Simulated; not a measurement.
Computed with an electronic-structure code, DFT PBE, scalar-relativistic, plane waves, PAW. All cells share a 420 eV cutoff and Γ-centred k meshes spaced at most about 0.3 Å⁻¹ (about 0.25 or finer for metals, 2π included). No spin polarisation.

Temperature and zero-point effects are left out.

Question: Which of these relaxed structures of SnBi5O2 is the lowest in energy?
A. Space group P6/mmm (No. 191), hexagonal, a = 5.525 Å, c = 7.999 Å. Around Sn lie 6 O at 3.19 Å and 14 Bi at 3.88–4.00 Å; Bi on a site of symmetry 3m has 1 O at 2.21 Å, 3 Bi at 3.19 Å and 4 Bi at 3.58–3.66 Å; around Bi on a site of symmetry 6/mmm lie 12 Bi at 3.66 Å and 2 Sn at 4.00 Å; O has 2 Bi at 2.21 Å, 3 O at 3.19 Å and 3 Sn at 3.19 Å.
B. Space group P4mm (No. 99), tetragonal, a = 3.951 Å, c = 12.862 Å. Sn has 4 Bi at 3.28 Å, 4 Bi at 3.55 Å, 4 Sn at 3.95 Å and 2 Bi at 3.98–4.01 Å; Bi on its first site is surrounded by 4 O at 2.36 Å, 12 Bi at 3.60–3.95 Å and 1 Sn at 3.98 Å; Bi on its second site is surrounded by 4 O at 2.35 Å and 13 Bi at 3.61–4.11 Å; O has 4 Bi at 2.35–2.36 Å and 4 O at 2.79 Å; 3 more sites not described.

Answer: B. The other, A, lies 289 meV/atom higher. Counting Bi or Sn atoms around O (for each partner element, those within 1.25 times its shortest distance or 1.15 times the sum of covalent radii, where it is the nearest in units of that sum or under 1.3): B has O 4; A has O 2. Both come from invented guesses. The lowest form computed isn't among them: it has space group C2/m (No. 12), 26.6 Å³/atom and lies 103 meV/atom below the best shown.

These runs have no spin–orbit coupling, which can matter for Bi. In P4mm, P6/mmm an odd number of electrons in the primitive cell allows no gap without spin; a larger cell or a magnetic state could open one. Cells relaxed within their symmetry can be saddle points. Some types were kept out of the candidates beforehand, so the set may lack a known form.
